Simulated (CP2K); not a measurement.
PtS in CP2K: the effect of functional

The system is PtS.

```
Pt S
1.0
     3.77249    0.00000    0.00000
     1.88624    3.26707    0.00000
     1.88624    1.08902    3.08022
Pt S
1 1
Direct
  0.50000 0.50000 0.50000
  0.00000 0.00000 0.00000
```

The cell comes from a database or a generator and needn't be the stable form of this composition.

Alike in all runs:

- Program: CP2K 2026.2
- Potentials or basis: POTENTIAL_UZH Pt GTH-PBE-q18, S GTH-PBE-q6; TZVP-MOLOPT-PBE-GTH basis
- Density cutoff: 9184 eV
- k mesh: 9 × 9 × 9
- Occupations: fermi-dirac, width 0.05 eV
- Spin: no spin polarisation

```csv
functional,pressure (GPa)
LDA,-23.4
PBEsol,-21.3
BLYP,?
rev-vdW-DF2,-17.0
RPBE,-13.6
r2SCAN,-18.5
```

**Question.** What does the run with functional BLYP give?

**Answer.** Pressure -8.2 GPa.

Caveats: the potentials were made for another functional, which shifts forces and pressure; the basis of atomic orbitals isn't converged, which shifts pressures, moduli and gaps.

Runs at the PBE level aren't shown here.

Timing: 6 timed runs behind this (inputs of 2 atoms) took 30 to 74 s of wall time each (median 31 s), on one thread of Arm Neoverse V1. Of these: BLYP single point, 30 s; r2SCAN band structure, 74 s. The times give a sense of scale, and aren't a controlled comparison. The hosts were shared with other jobs, which can slow a run.
